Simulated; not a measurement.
input.yaml

```yaml
crystal:
  lattice:
    - [2.5792903492, 0.0, 0.0]
    - [-1.2896451746, 2.2337309661, 0.0]
    - [0.0, 0.0, 8.325013106]
  atoms:
    - { symbol: Mn, position: [1.0, 1.0, 1.0], spin: 0.366 }
    - { symbol: Mn, position: [1.0, 1.0, 0.5], spin: 0.366 }
    - { symbol: Mn, position: [0.3333333333, 0.6666666667, 0.25], spin: -0.316 }
    - { symbol: Mn, position: [0.6666666667, 0.3333333333, 0.75], spin: -0.316 }
hamiltonian:
  xc: pbe
  pseudopotentials:
    kind: paw
    paw:
      Mn: "pseudopotentials/Mn.paw"
basis:
  ecutwfc: 420
  fft_grid_basis: typed
kpoints:
  mp_grid: { grid: [16, 16, 5], shift: [0, 0, 0] }
magnetization:
  spin_polarized: true
scf:
  occupations: { method: fermi_dirac, width: 0.05 }
  lower_state_search: "off"
output:
  stress: true
```

Terminal output

```
Engine: dft, x86_64-unknown-linux-gnu
Pseudopotentials: kind: paw
Pseudopotential: Mn, paw, valence charge 15, recommended cutoff 420 eV (normal) 
Functional definition: PBE
  parameter kappa = 0.804
  parameter beta = 0.06672455060314922
  exchange = pbe_x(kappa = kappa, mu = beta*pi^2/3)
  correlation = pbe_c(beta = beta)
Crystal: 4 atoms, lattice volume = 47.964 Å³
Basis set: ecut = 420 eV, 957 PW (Γ)
Bands: 37, of which v1, the nominal top of the filled ones, is band 30 counted from 1 (29 counted from 0)
Symmetry: 24 space group operations
Space group: P63/mmc (ITA 194), of the structure as read, at distance tolerance 3.6e-5 Å
Magnetic group: BNS 194.263 (UNI 1493), of the structure as read, at distance tolerance 3.6e-5 Å
k-points: 90 of 1280
Non-local potential: Mn, projectors of the file, l = 0: 3, l = 1: 2, l = 2: 3, l = 3: 1
PAW form: soft (Blöchl's): semilocal exchange-correlation on the pseudo side does not see the compensation charge
PAW one-centre angular grid: Mn, 590 points (default); XC on 64 Gauss nodes
Initial density: superposition of atomic densities (chi_scale 0.1, normalization cell)
Starting moments: Σ|m| = 1.364 μB on 4 of 4 sites
Initial wavefunctions: pseudopotential atomic-orbital guess
Functional: x = pbe(κ = 0.804, μ = 0.2195149727645171), c = pbe(β = 0.06672455060314922)
SCF iter   1: F=—  HF=-15595.926445 eV  |F-HF|=—  |Δ(HF+E_count)|=         —  Δρ=5.92e-2 (↑5.92e-2 ↓5.86e-2)  dr2=4.76e0  dr2_m=2.02e-2  M=0.076 μB ∫|m|=1.110 μB  β_m=0.30  ethr=3.10e-3  ⟨swp⟩=3.4  Hψ=20172  notcnv=0
spin=Collinear: Kerker preconditioning applied to the charge; magnetization (m = ρ↑ − ρ↓) channel mixes plain (no charge-response kernel on spin).
SCF iter   2: F=—  HF=-15594.915849 eV  |F-HF|=—  |Δ(HF+E_count)|=    1.01e0  Δρ=2.22e-2 (↑2.22e-2 ↓2.13e-2)  dr2=7.15e-1  dr2_m=4.95e-3  M=0.073 μB ∫|m|=1.212 μB  β_m=1.00  ethr=3.10e-3  ⟨swp⟩=2.4  Hψ=11670  notcnv=0  defer=46
SCF iter   3: F=—  HF=-15594.741367 eV  |F-HF|=—  |Δ(HF+E_count)|=   1.74e-1  Δρ=1.32e-2 (↑1.32e-2 ↓8.04e-3)  dr2=1.54e-1  dr2_m=7.39e-3  M=0.084 μB ∫|m|=1.353 μB  β_m=1.00  ethr=1.19e-3  ⟨swp⟩=2.4  Hψ=10331  notcnv=0  defer=46
SCF iter   4: F=—  HF=-15594.736025 eV  |F-HF|=—  |Δ(HF+E_count)|=   5.34e-3  Δρ=1.13e-2 (↑7.56e-3 ↓1.13e-2)  dr2=1.46e-1  dr2_m=3.28e-3  M=0.079 μB ∫|m|=1.448 μB  β_m=1.00  ethr=2.57e-4  ⟨swp⟩=2.2  Hψ=8593  notcnv=0  defer=44
SCF iter   5: F=—  HF=-15594.744865 eV  |F-HF|=—  |Δ(HF+E_count)|=   8.84e-3  Δρ=3.77e-3 (↑3.77e-3 ↓2.38e-3)  dr2=2.82e-3  dr2_m=3.45e-3  M=0.095 μB ∫|m|=1.548 μB  β_m=1.00  ethr=2.44e-4  ⟨swp⟩=3.1  Hψ=11007  notcnv=0  defer=42
SCF iter   6: F=—  HF=-15594.745549 eV  |F-HF|=—  |Δ(HF+E_count)|=   6.84e-4  Δρ=3.14e-3 (↑3.14e-3 ↓2.98e-3)  dr2=2.31e-3  dr2_m=3.32e-3  M=0.105 μB ∫|m|=1.647 μB  β_m=1.00  ethr=4.70e-6  ⟨swp⟩=2.0  Hψ=9071  notcnv=0  defer=39
...
SCF iter  30: F=—  HF=-15594.837729 eV  |F-HF|=—  |Δ(HF+E_count)|=   3.55e-3  Δρ=4.93e-3 (↑4.93e-3 ↓4.39e-3)  dr2=1.82e-3  dr2_m=8.94e-3  M=0.152 μB ∫|m|=4.159 μB  β_m=0.42  ethr=5.70e-9  ⟨swp⟩=3.6  Hψ=19255  notcnv=0  defer=15
SCF iter  31: F=—  HF=-15594.844309 eV  |F-HF|=—  |Δ(HF+E_count)|=   6.58e-3  Δρ=5.05e-3 (↑4.82e-3 ↓5.05e-3)  dr2=7.20e-5  dr2_m=1.07e-2  M=0.144 μB ∫|m|=4.330 μB  β_m=0.19  ethr=5.70e-9  ⟨swp⟩=3.7  Hψ=19512  notcnv=0  defer=15
SCF iter  32: F=—  HF=-15594.848186 eV  |F-HF|=—  |Δ(HF+E_count)|=   3.88e-3  Δρ=2.15e-3 (↑2.15e-3 ↓2.06e-3)  dr2=1.40e-4  dr2_m=1.80e-3  M=0.133 μB ∫|m|=4.536 μB  β_m=0.33  ethr=5.70e-9  ⟨swp⟩=3.5  Hψ=19163  notcnv=0  defer=14
SCF iter  33: F=—  HF=-15594.860016 eV  |F-HF|=—  |Δ(HF+E_count)|=   1.18e-2  Δρ=1.26e-3 (↑1.26e-3 ↓9.43e-4)  dr2=8.61e-4  dr2_m=2.16e-4  M=0.120 μB ∫|m|=5.094 μB  β_m=0.82  ethr=5.70e-9  ⟨swp⟩=4.3  Hψ=22054  notcnv=0  defer=13
SCF iter  34: F=—  HF=-15594.861417 eV  |F-HF|=—  |Δ(HF+E_count)|=   1.40e-3  Δρ=1.14e-3 (↑1.14e-3 ↓4.29e-4)  dr2=5.97e-4  dr2_m=1.27e-4  M=0.123 μB ∫|m|=5.327 μB  β_m=0.80  ethr=5.70e-9  ⟨swp⟩=3.4  Hψ=19108  notcnv=0  defer=10
SCF iter  35: F=—  HF=-15594.861415 eV  |F-HF|=—  |Δ(HF+E_count)|=   2.17e-6  Δρ=5.45e-4 (↑5.45e-4 ↓3.21e-4)  dr2=1.08e-4  dr2_m=6.40e-5  M=0.127 μB ∫|m|=5.370 μB  β_m=0.90  ethr=5.70e-9  ⟨swp⟩=3.0  Hψ=15037  notcnv=0  defer=9
SCF iter  36: F=—  HF=-15594.861443 eV  |F-HF|=—  |Δ(HF+E_count)|=   2.76e-5  Δρ=2.15e-4 (↑8.56e-5 ↓2.15e-4)  dr2=1.49e-5  dr2_m=5.77e-6  M=0.137 μB ∫|m|=5.359 μB  β_m=0.95  ethr=5.70e-9  ⟨swp⟩=2.6  Hψ=12978  notcnv=0  defer=9
SCF iter  37: F=—  HF=-15594.861445 eV  |F-HF|=—  |Δ(HF+E_count)|=   2.22e-6  Δρ=1.06e-4 (↑9.49e-5 ↓1.06e-4)  dr2=1.46e-5  dr2_m=1.69e-6  M=0.140 μB ∫|m|=5.364 μB  β_m=0.97  ethr=5.70e-9  ⟨swp⟩=2.0  Hψ=11671  notcnv=0  defer=9
SCF iter  38: F=—  HF=-15594.861449 eV  |F-HF|=—  |Δ(HF+E_count)|=   3.92e-6  Δρ=2.38e-4 (↑2.38e-4 ↓2.02e-4)  dr2=1.08e-4  dr2_m=1.60e-6  M=0.142 μB ∫|m|=5.362 μB  β_m=0.71  ethr=5.70e-9  ⟨swp⟩=2.2  Hψ=11410  notcnv=0  defer=9  recentre
SCF iter  39: F=—  HF=-15594.861445 eV  |F-HF|=—  |Δ(HF+E_count)|=   3.42e-6  Δρ=3.29e-5 (↑3.29e-5 ↓2.77e-5)  dr2=1.27e-6  dr2_m=7.16e-8  M=0.144 μB ∫|m|=5.367 μB  β_m=0.76  ethr=5.70e-9  ⟨swp⟩=2.0  Hψ=10946  notcnv=0  defer=9
SCF iter  40: F=—  HF=-15594.861445 eV  |F-HF|=—  |Δ(HF+E_count)|=   3.18e-8  Δρ=1.52e-5 (↑1.52e-5 ↓9.23e-6)  dr2=2.71e-7  dr2_m=3.29e-8  M=0.144 μB ∫|m|=5.367 μB  β_m=0.88  ethr=2.11e-9  ⟨swp⟩=2.0  Hψ=8941  notcnv=0  defer=9
SCF iter  41: F=-15594.861445 eV  HF=-15594.861445 eV  |F-HF|=1.48e-8  |Δ(HF+E_count)|=   2.78e-8  Δρ=5.99e-6 (↑1.56e-6 ↓5.99e-6)  dr2=1.89e-8  dr2_m=5.08e-9  M=0.144 μB ∫|m|=5.366 μB  ethr=1.67e-10  ⟨swp⟩=3.0  Hψ=23091  notcnv=0
SCF 1 converged in 41 iterations: F = -15594.861445 eV  dr2 = 1.89e-8
SCF converged after 41 iterations
Magnetization: 0.1440 μB (30.0720 up, 29.9280 down)
Absolute magnetization: 5.3655 μB (∫|ρ↑−ρ↓|, with the PAW one-centre terms)
Spin contamination: 1.6805 ħ² per cell (⟨S²⟩ above its minimum at these occupations)
Per-site moments (μB) at R_I (Å): [(1.3219051983562484, 1.055645026739203), (1.3219051983562495, 1.055645026739203), (-1.250817248190418, 1.055645026739203), (-1.2508172481904176, 1.055645026739203)]
Free energy (F): -15594.861445 eV
Harris-Foulkes:  -15594.861445 eV  (|F-HF|=1.48e-8)
Internal energy: -15594.818459 eV  (E = F + TS)
E sigma→0 (E₀):  -15594.839952 eV
Entropy (-TS):   -0.042986 eV (-10.747 meV/atom)
Fermi energy:    17.870360 eV
--- Per-component energies (eV) ---
  E_band       = -765.285827
  E_kinetic    = 1221.646840
  E_local      = -6715.249769  (includes V_loc(G=0)·N_el)
  E_nonlocal   = 952.392660
  E_hartree    = 2770.248032
  E_xc         = -458.034791
  E_vxc        = -586.595346  (∫ρ·V_xc dr)
  E_paw        = -5189.325957  (= ΣΔE_a)
  E_vpaw       = -1177.975366  (= ΣTr[D̂ρ^β])
  E_aug_tail   = -0.000037  (compensation charges beyond the density's cutoff)
  E_ewald      = -8176.495437
  E_smearing   = -0.042986  (= −TS)
  E_closure    = 0.000000  (closes the sum)
  Σ components = -15594.861445   (vs F -15594.861445, Δ=0.00e0)
--- Stress (GPa, compression-positive) ---
      -18.122603       0.000000      -0.000000
       -0.000000     -18.122603      -0.000000
       -0.000000      -0.000000     -14.960514
  P = ⅓ Tr σ = -17.0686 GPa (-170.686 kbar)
```

Launched by

```sh
dft run input.yaml --threads 1 --pin off --max-ram 3584MiB --backend cpu --events-out ev --progress --plain --runs-dir out
```

On 1 thread of Intel(R) Xeon(R) Platinum 8259CL CPU @ 2.50GHz (Skylake/Cascade Lake) (shared host) this took about 96 s of wall time and 95 s of CPU time.
